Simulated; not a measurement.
BP, a strained cell with displaced atoms

```
P B
1.0
    -4.45091    2.21686    2.19439
     2.23870   -0.00072    2.22161
     2.24964    2.27689   -0.01166
P B
2 2
Direct
  0.13145 0.38938 0.39074
  0.63391 0.89260 0.86769
  0.99481 0.01761 0.00396
  0.49860 0.48816 0.49338
```

Single point with r2SCAN, no spin polarisation. Cutoff 500 eV, PAW datasets, 4×7×7 (shifted by 0, 0.5, 0.5 steps) k mesh, fermi-dirac filling (width 0.1 eV).

**Electronic structure.** The gap on the k mesh is 1.33 eV; the mesh may miss the band edges, so the true gap of this level can be smaller.
**Formation energy.** -0.43 eV an atom against the elements' usual phases (free molecules for gases, crystals otherwise, with no correction for O₂ or N₂), so it is bound against them; other compounds may still compete. Relaxing would lower it.
**Stress.** The pressure is 8.4 GPa (compression positive), so with the atoms held at these fractions the cell would first expand; the forces are large, so a full relaxation may end otherwise. The principal stresses -0.2, 7.1, 18.2 GPa differ, so its shape would change too.
**Forces.** The largest is on P2: 2.20 eV/Å, components (0.30, -0.62, -2.08). It makes 143° with the line to a nearest neighbour, B3 at 1.85 Å, pointing away from it.

Origin: a strained cell with displaced atoms, so it need not be a known compound. Caveats: an odd or shifted mesh can miss the band edges, so this level's true gap may be smaller; atoms or cell far from equilibrium.

The run behind this (4 atoms in its input) needed 80 s (wall time) on 2 threads (processor not recorded). The program was a development build.
